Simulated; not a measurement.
## Sn2F3: single run

The command:

```bash
dft run input.yaml --threads 1 --pin off --max-ram 2560MiB --backend cpu --events-out ev --progress --plain --runs-dir out
```

Input:

```yaml
crystal:
  lattice:
    - [0.0, 3.487528, 0.0]
    - [7.012721, -1.743764, 0.0]
    - [1.591544, 0.0, -6.464989]
  atoms:
    - { symbol: Sn, position: [0.0905, 0.181, 0.2054] }
    - { symbol: Sn, position: [0.9095, 0.819, 0.7946] }
    - { symbol: Sn, position: [0.65866, 0.31732, 0.68598] }
    - { symbol: Sn, position: [0.34134, 0.68268, 0.31402] }
    - { symbol: F, position: [0.1645, 0.329, 0.8902] }
    - { symbol: F, position: [0.8355, 0.671, 0.1098] }
    - { symbol: F, position: [0.1733, 0.3466, 0.4368] }
    - { symbol: F, position: [0.8267, 0.6534, 0.5632] }
    - { symbol: F, position: [0.4959, 0.9918, 0.7434] }
    - { symbol: F, position: [0.5041, 0.0082, 0.2566] }
  symmetry: { tolerance: 0.0003 }
kpoints:
  mp_grid: { grid: [5, 5, 3], shift: [0, 0, 0] }
magnetization:
  spin_polarized: false
scf:
  occupations: { method: fermi_dirac }
  mixing: { preconditioner: local_kerker }
  algorithm: density_mixing
hamiltonian:
  pseudopotentials: { kind: paw }
  xc: pbe
basis:
  ecutwfc: 420
output:
  forces: true
  stress: true
  eigenvalues: true
```

Origin of the cell: a known structure type with other elements, at an estimated volume, so it need not be a known compound.

The smearing width isn't typed, so it takes its default of 0.1 eV.

Output (shortened):

```
Pseudopotentials: kind: paw
Pseudopotential: Sn, paw, valence charge 14, recommended cutoff 420 eV (normal), Sn.paw
Pseudopotential: F, paw, valence charge 7, recommended cutoff 420 eV (normal), F.paw
Functional definition: PBE
  exchange = pbe_x(kappa = kappa, mu = beta*pi^2/3)
  correlation = pbe_c(beta = beta)
Crystal: 10 atoms, lattice volume = 158.115 Å³
Basis set: ecut = 420 eV, 3081 PW (Γ), exchange–correlation on 48×100×90 points (8 copies of the dense FFT grid, shifted against one another)
Bands: 59, of which v1, the nominal top of the filled ones, is band 49 counted from 1 (48 counted from 0)
Symmetry: 4 space group operations
Space group: C2/m (ITA 12), of the structure as read, at distance tolerance 1.6e-3 Å
k-points: 24 of 75
[… 4 lines left out …]
Initial density: superposition of atomic densities (neutral atoms: chi_scale 0, normalization atom), corrected by the library's trained network
Functional: x = pbe(κ = 0.804, μ = 0.219515), c = pbe(β = 0.066725)
SCF iter   1: F=—  HF=-28941.487130 eV  Δρ=7.15e-3  dr2=1.51e-1  defer=3
SCF iter   2: F=—  HF=-28941.462289 eV  Δρ=3.46e-3  dr2=1.50e-2  defer=14
SCF iter   3: F=—  HF=-28941.460109 eV  Δρ=1.45e-3  dr2=3.52e-3  defer=14
SCF iter   4: F=—  HF=-28941.459643 eV  Δρ=4.47e-4  dr2=3.53e-4  defer=14
SCF iter   5: F=—  HF=-28941.459578 eV  Δρ=1.22e-4  dr2=2.76e-5  defer=14
SCF iter   6: F=—  HF=-28941.459530 eV  Δρ=5.40e-5  dr2=3.79e-6  defer=14
SCF iter   7: F=—  HF=-28941.459529 eV  Δρ=2.06e-5  dr2=4.67e-7  defer=14
SCF iter   8: F=-28941.459529 eV  HF=-28941.459529 eV  Δρ=3.47e-6  dr2=2.22e-8
SCF 1 converged in 8 iterations: F = -28941.459529 eV  dr2 = 2.22e-8
SCF converged after 8 iterations
Free energy (F): -28941.459529 eV
Harris-Foulkes:  -28941.459529 eV  (|F-HF|=8.37e-9)
Internal energy: -28941.311331 eV  (E = F + TS)
E sigma→0 (E₀):  -28941.385430 eV
Entropy (-TS):   -0.148198 eV (-14.820 meV/atom)
Fermi energy:    11.152980 eV
--- Per-component energies (eV) ---
  E_band       = -513.570788
  E_kinetic    = 2013.307794
  E_local      = -7215.843180  (includes V_loc(G=0)·N_el)
  E_nonlocal   = 309.952722
  E_hartree    = 3592.168896
  E_xc         = -2022.337331
  E_vxc        = -1013.417015  (∫ρ·V_xc dr)
  E_paw        = -17733.363239  (= ΣΔE_a)
  E_vpaw       = -1791.926208  (= ΣTr[D̂ρ^β])
  E_aug_tail   = 0.012266  (compensation charges beyond the density's cutoff)
  E_ewald      = -7885.209260
  E_smearing   = -0.148198  (= −TS)
  Σ components = -28941.459529   (vs F -28941.459529, Δ=0.00e0)
--- Forces (eV/Å), atoms counted from 1 ---
  atom   1  Sn     0.857942     0.000000     0.109008
  atom   2  Sn    -0.857942     0.000000    -0.109008
  atom   3  Sn     0.089119     0.000000    -0.025262
  atom   4  Sn    -0.089119     0.000000     0.025262
  atom   5  F      1.082235     0.000000     0.634647
  atom   6  F     -1.082235     0.000000    -0.634647
  atom   7  F      0.071187     0.000000    -0.665243
  atom   8  F     -0.071187     0.000000     0.665243
  atom   9  F      1.211397     0.000000     0.509980
  atom  10  F     -1.211397     0.000000    -0.509980
  max |Σ_I F_I| component: 0.00e0 eV/Å
--- Stress (GPa, compression-positive) ---
       31.798245       0.000000       1.755518
        0.000000      38.123514       0.000000
        1.755518       0.000000      30.677319
  P = ⅓ Tr σ = 33.5330 GPa (335.330 kbar)
```

Caveats: no spin, though holes on the anions or broken bonds may carry moments; the given cell is far from equilibrium, with atoms too close or a volume far off; the k mesh is coarse if the cell is a metal.

The run took 7 s on 1 thread of Intel(R) Xeon(R) 6975P-C (Granite Rapids), with other jobs on the host, peak memory 0.53 GiB, from the program's own first density.
